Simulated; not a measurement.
Input, command and steps of a relaxation.

```yaml
crystal:
  lattice:
    - [3.3325793257, 1.9240655707, 5.6083438617]
    - [-3.3325793257, 1.9240655707, 5.6083438617]
    - [0.0, -3.8481311415, 5.6083438617]
  atoms:
    - { symbol: Ni, position: [0.5, 0.5, 0.5], spin: 0.53 }
    - { symbol: Ni, position: [0.0, 0.0, 0.0], spin: 0.53 }
    - { symbol: Br, position: [0.1775, 0.3225, 0.75] }
    - { symbol: Br, position: [0.75, 0.1775, 0.3225] }
    - { symbol: Br, position: [0.3225, 0.75, 0.1775] }
    - { symbol: Br, position: [0.8225, 0.6775, 0.25] }
    - { symbol: Br, position: [0.25, 0.8225, 0.6775] }
    - { symbol: Br, position: [0.6775, 0.25, 0.8225] }
basis:
  ecutwfc: 420
kpoints:
  mp_grid: { grid: [3, 3, 3] }
hamiltonian:
  xc: pbe
scf:
  occupations: { method: gaussian, width: 0.1 }
  lower_state_search: "off"
output:
  forces: true
  stress: true
  eigenvalues: true
  populations: true
magnetization:
  spin_polarized: true
relax:
  adjacent_minimum: "off"
  f_tol: 0.04
  max_steps: 70
  cell: { stress_tol: 0.4 }
```

```bash
dft run input.yaml --threads 1 --pin off --max-ram 2560MiB --backend cpu --events-out ev --progress --plain --runs-dir out
```

Computed with DFT PBE, scalar-relativistic, plane waves, PAW.

Of 5 frames 5 are shown, positions in Å and forces in eV/Å; the SCF threshold varies from step to step. Steps run on the plane waves of an earlier cell, with a Pulay correction in the pressure. The basis is chosen afresh for the last frame, the zero of the energies, and at times for earlier ones too; energy and pressure step there, also at an unchanged geometry.

```xyz
8
Lattice="3.3326 1.9241 5.6083 -3.3326 1.9241 5.6083 0.0000 -3.8481 5.6083" Properties=species:S:1:pos:R:3:forces:R:3 pbc="T T T" step=1 free_energy_over_end_meV_per_atom=72.71 pressure_GPa=1.76
Ni    0.0000    0.0000    8.4125    0.0000    0.0000    0.0000
Ni    0.0000    0.0000    0.0000    0.0000    0.0000    0.0000
Br   -0.4832   -1.9241    7.0104   -0.4111    0.0000    0.0000
Br    1.9079    0.5435    7.0104    0.2055   -0.3560    0.0000
Br   -1.4247    1.3805    7.0104    0.2055    0.3560    0.0000
Br    0.4832    1.9241    9.8146    0.4111    0.0000    0.0000
Br   -1.9079   -0.5435    9.8146   -0.2055    0.3560    0.0000
Br    1.4247   -1.3805    9.8146   -0.2055   -0.3560    0.0000
8
Lattice="3.3333 1.9245 5.5527 -3.3333 1.9245 5.5527 0.0000 -3.8490 5.5527" Properties=species:S:1:pos:R:3:forces:R:3 pbc="T T T" step=2 free_energy_over_end_meV_per_atom=24.15 pressure_GPa=-0.33
Ni    0.0000    0.0000    8.3290    0.0000    0.0000    0.0000
Ni    0.0000    0.0000    0.0000    0.0000    0.0000    0.0000
Br   -0.6812   -1.9245    6.9408   -0.2151    0.0000    0.0000
Br    2.0073    0.3724    6.9408    0.1076   -0.1863    0.0000
Br   -1.3261    1.5522    6.9408    0.1076    0.1863    0.0000
Br    0.6812    1.9245    9.7172    0.2151    0.0000    0.0000
Br   -2.0073   -0.3724    9.7172   -0.1076    0.1863    0.0000
Br    1.3261   -1.5522    9.7172   -0.1076   -0.1863    0.0000
8
Lattice="3.2764 1.8916 5.4458 -3.2764 1.8916 5.4458 0.0000 -3.7832 5.4458" Properties=species:S:1:pos:R:3:forces:R:3 pbc="T T T" step=3 free_energy_over_end_meV_per_atom=2.84 pressure_GPa=-0.65
Ni    0.0000    0.0000    8.1686    0.0000    0.0000    0.0000
Ni    0.0000    0.0000    0.0000    0.0000    0.0000    0.0000
Br   -0.8602   -1.8916    6.8072    0.0027    0.0000    0.0000
Br    2.0683    0.2008    6.8072   -0.0014    0.0023    0.0000
Br   -1.2081    1.6908    6.8072   -0.0014   -0.0023    0.0000
Br    0.8602    1.8916    9.5301   -0.0027    0.0000    0.0000
Br   -2.0683   -0.2008    9.5301    0.0014   -0.0023    0.0000
Br    1.2081   -1.6908    9.5301    0.0014    0.0023    0.0000
8
Lattice="3.1980 1.8464 5.5828 -3.1980 1.8464 5.5828 0.0000 -3.6927 5.5828" Properties=species:S:1:pos:R:3:forces:R:3 pbc="T T T" step=4 free_energy_over_end_meV_per_atom=-0.34 pressure_GPa=-0.23
Ni    0.0000    0.0000    8.3743    0.0000    0.0000    0.0000
Ni    0.0000    0.0000    0.0000    0.0000    0.0000    0.0000
Br   -0.8788   -1.8464    6.9785   -0.0130    0.0000    0.0000
Br    2.0384    0.1621    6.9785    0.0065   -0.0113    0.0000
Br   -1.1596    1.6843    6.9785    0.0065    0.0113    0.0000
Br    0.8788    1.8464    9.7700    0.0130    0.0000    0.0000
Br   -2.0384   -0.1621    9.7700   -0.0065    0.0113    0.0000
Br    1.1596   -1.6843    9.7700   -0.0065   -0.0113    0.0000
8
Lattice="3.1980 1.8464 5.5828 -3.1980 1.8464 5.5828 0.0000 -3.6927 5.5828" Properties=species:S:1:pos:R:3:forces:R:3 pbc="T T T" step=5 free_energy_over_end_meV_per_atom=0.00 pressure_GPa=-0.22
Ni    0.0000    0.0000    8.3743    0.0000    0.0000    0.0000
Ni    0.0000    0.0000    0.0000    0.0000    0.0000    0.0000
Br   -0.8788   -1.8464    6.9785   -0.0131    0.0000    0.0000
Br    2.0384    0.1621    6.9785    0.0065   -0.0113    0.0000
Br   -1.1596    1.6843    6.9785    0.0065    0.0113    0.0000
Br    0.8788    1.8464    9.7700    0.0131    0.0000    0.0000
Br   -2.0384   -0.1621    9.7700   -0.0065    0.0113    0.0000
Br    1.1596   -1.6843    9.7700   -0.0065   -0.0113    0.0000
```

The start puts this composition into another compound's structure type, which needn't suit it. At the end the space group is R-3c (tolerance 0.05 Å).

It took 74 s on 1 thread of Arm Neoverse V1, with other jobs on the host, peak memory 0.55 GiB.

The k mesh is coarse. Moments started parallel, and an antiferromagnetic order may lie lower.